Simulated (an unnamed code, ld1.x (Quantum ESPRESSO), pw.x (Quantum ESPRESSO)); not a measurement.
## From atom to crystal: TM potential for C

ld1.x (Quantum ESPRESSO) 7.5 input, shortened:

```
&input
   title='C', zed=6., rel=1, dft='PBESOL', iswitch=3,
   config='[He] 2s2 2p2 3d-2'
 /
 &inputp
   pseudotype=2, tm=.true., lloc=-1, rcloc=2.05,
   nlcc=.true., rcore=0.65
 /
3
2S  1  0   2.00   0.00  1.15  1.15  0.0
2P  2  1   2.00   0.00  2.25  2.25  0.0
3D  3  2  -2.00  -0.05  2.10  2.10  0.0
 &test
   configts(1)='2s2 2p2'
 /
```

Crystal test: sc C in pw.x 7.5, no spin, 18³ k-points, Fermi–Dirac smearing 0.01 Ry, cutoffs 110/440 Ry. The reference is all-electron LAPW (unnamed code) with the same functional, mesh and smearing; V0 and B0 come from Birch–Murnaghan fits to the pressures at five volumes. Errors are pseudo minus all-electron; Δ is the rms difference of the E(V) curves that follow from these fits, minima aligned, over ±6 % about the mean V0. Mesh and smearing are coarse, so the numbers serve the comparison and aren't converged zero-temperature values; the lattice is a test structure that the element need not adopt.

| V (Å³/atom) | P all-electron (GPa) | P pseudo (GPa) |
| --- | --- | --- |
| 5.045 | 33.61 | 34.22 |
| 5.177 | 22.19 | 23.35 |
| 5.310 | 11.95 | 13.61 |
| 5.443 | 2.74 | 4.82 |
| 5.575 | -5.50 | -3.11 |

All-electron: a0 = 1.764 Å (V0 = 5.49 Å³/atom), B0 = 347.6 GPa.

Pseudopotential: mean pressure error (GPa): +1.58; a0 (Å): 1.768; a0 error (%): +0.22; B0 error (%): -6.2; Δ (meV/atom): 2.6. The largest radius (2.25 bohr) exceeds half the bond length (1.65 bohr), so the spheres overlap, which is one possible source of error among others.

Question: At the middle volume, how do free energy and pressure move when the wave cutoff is lowered (ecutrho kept at four times it)?

Answer:

```tsv
cutoff (Ry)	shift of F (meV/atom)	shift of P (GPa)
50	+37.9	-0.65
66	+26.4	-1.60
88	+6.5	-0.99
```

The run at the middle volume (220 k-points, 6 iterations) took about 13 s on one core of a shared host (Neoverse-V1, 32 threads, 247 GiB, load 18).
